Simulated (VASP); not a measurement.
The system is BeBr2.

```xyz
3
Lattice="1.7428 1.0062 6.1129 -1.7428 1.0062 6.1129 0.0000 -2.0124 6.1129" Properties=species:S:1:pos:R:3 pbc="T T T"
Be    0.0000    0.0000    0.0000
Br    0.0000    0.0000    4.7466
Br    0.0000    0.0000   13.5920
```

The cell was built by a generator and needn't be a form met in nature.

Base run:

| Property | Result |
| --- | --- |
| Program | VASP 6.6.1 |
| Functional | r2SCAN |
| Potentials or basis | VASP PAW PBE potentials, release 64 (Be, Br) |
| Cutoff | 520 eV |
| k mesh | 6 × 6 × 6 |
| Occupations | gaussian, width 0.01 eV |
| Spin | no spin polarisation |

Its results: band gap on the k mesh 4.52 eV, indirect (least direct gap 4.93 eV); pressure 0.8 GPa; largest force 0.040 eV/Å.

The run is repeated on the same cell with these changes: functional from r2SCAN to HSE06; k mesh from 6 × 6 × 6 to 4 × 4 × 4. What comes out?

Band gap on the k mesh 5.17 eV, indirect (least direct gap 5.48 eV); pressure 0.4 GPa; largest force 0.216 eV/Å.

Several settings changed at once, so the effect can't be laid on one alone.

Caveats: some runs use coarse meshes; the PAW data sets were made with another functional, which shifts forces and pressure a little.

A k mesh can miss the band edges.

Not every run made on this cell is shown here.

Wall-clock times with 3 atoms in the input: r2SCAN single point, 3.4 min; HSE06 single point, 22 min. They ran on one MPI rank of AMD EPYC 9R45 (Zen 5). Launch command: `mpirun -np 1 vasp_std > vasp.out`. Each time covers all that its run computed. The hosts were shared with other jobs.
